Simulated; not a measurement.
All numbers below come from DFT PBE, scalar-relativistic, plane waves, PAW. Settings: cutoff 420 eV, Γ-centred meshes spaced at most about 0.3 Å⁻¹, and about 0.25 Å⁻¹ or finer for metals (2π included), Gaussian smearing. No spin polarisation.

These are static total energies at zero pressure.

Two forms of NaTa₃O₃ were relaxed alike.

A.

Space group I4mm (No. 107). a = 4.381 Å, b = 4.381 Å, c = 8.913 Å, α = 90.00°, β = 90.00°, γ = 90.00°
```tsv
atom	site	symmetry	x	y	z
Na	2a	4mm	0.5000	0.5000	0.4846
Ta	2a	4mm	0.5000	0.5000	0.0415
Ta	4b	2mm.	0.5000	0.0000	0.2382
O	4b	2mm.	0.0000	0.5000	0.4821
O	2a	4mm	0.0000	0.0000	0.2833
```

B.

Space group P3m1 (No. 156). a = 2.926 Å, b = 2.926 Å, c = 11.848 Å, α = 90.00°, β = 90.00°, γ = 120.00°
```json
{"atom": "Na", "site": "1a", "symmetry": "3m.", "x": "0.0000", "y": "0.0000", "z": "0.9950"}
{"atom": "Ta", "site": "1c", "symmetry": "3m.", "x": "0.6667", "y": "0.3333", "z": "0.4592"}
{"atom": "Ta", "site": "1a", "symmetry": "3m.", "x": "0.0000", "y": "0.0000", "z": "0.7349"}
{"atom": "Ta", "site": "1a", "symmetry": "3m.", "x": "0.0000", "y": "0.0000", "z": "0.2468"}
{"atom": "O", "site": "1b", "symmetry": "3m.", "x": "0.3333", "y": "0.6667", "z": "0.6210"}
{"atom": "O", "site": "1b", "symmetry": "3m.", "x": "0.3333", "y": "0.6667", "z": "0.8466"}
{"atom": "O", "site": "1c", "symmetry": "3m.", "x": "0.6667", "y": "0.3333", "z": "0.1305"}
```

Task: Which would you expect to be lower, and how large is the difference?

Result: B is lower, by 250 meV/atom. A has space group I4mm (No. 107), 12.2 Å³/atom and no gap on its mesh; B has space group P3m1 (No. 156), 12.6 Å³/atom and no gap. Counting O atoms around Na and Ta (those within 1.25 times the shortest such distance or 1.15 times the sum of covalent radii; a plus sign parts nearer from farther groups; a slash parts the counts of unlike sites), A has Na 4+1, Ta 4/5 and B has Na 6, Ta 3/6. Both come from invented guesses.

Spin–orbit coupling, which can matter for Ta, is left out. Cells relaxed within their symmetry can be saddle points.
